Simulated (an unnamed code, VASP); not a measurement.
Cu3I in VASP and in the unnamed code

```xyz
4
Lattice="4.1924 0.0000 0.0000 0.0000 4.1924 0.0000 0.0000 0.0000 4.1924" Properties=species:S:1:pos:R:3 pbc="T T T"
I     0.0000    0.0000    0.0000
Cu    0.0000    2.0962    2.0962
Cu    2.0962    0.0000    2.0962
Cu    2.0962    2.0962    0.0000
```

Alike in both runs: task single point; functional PBE; k mesh 8 × 8 × 8; no spin polarisation.

|  | VASP | unnamed code |
| --- | --- | --- |
| version | VASP 6.6.1 | unnamed code |
| potentials or method | VASP PAW PBE potentials, release 64 (I, Cu) | PAW plane waves |
| plane-wave cutoff (eV) | 520 | 420 |
| occupations | fermi-dirac, width 0.1 eV | fermi-dirac |
| valence electrons in the cell | 40 | 74 |

The unnamed code gave:

* pressure (GPa): -5.7

**Question.** Estimate VASP's values.

**Answer.** Pressure (GPa): -5.5.

The two sets of potentials don't hold the same shells in valence.

Caveats: the run has no spin polarisation; semilocal functionals often make such compounds metallic where correlation or magnetic order opens a gap, which also shifts bond lengths. Spin-orbit coupling is left out, which matters for the levels of I.
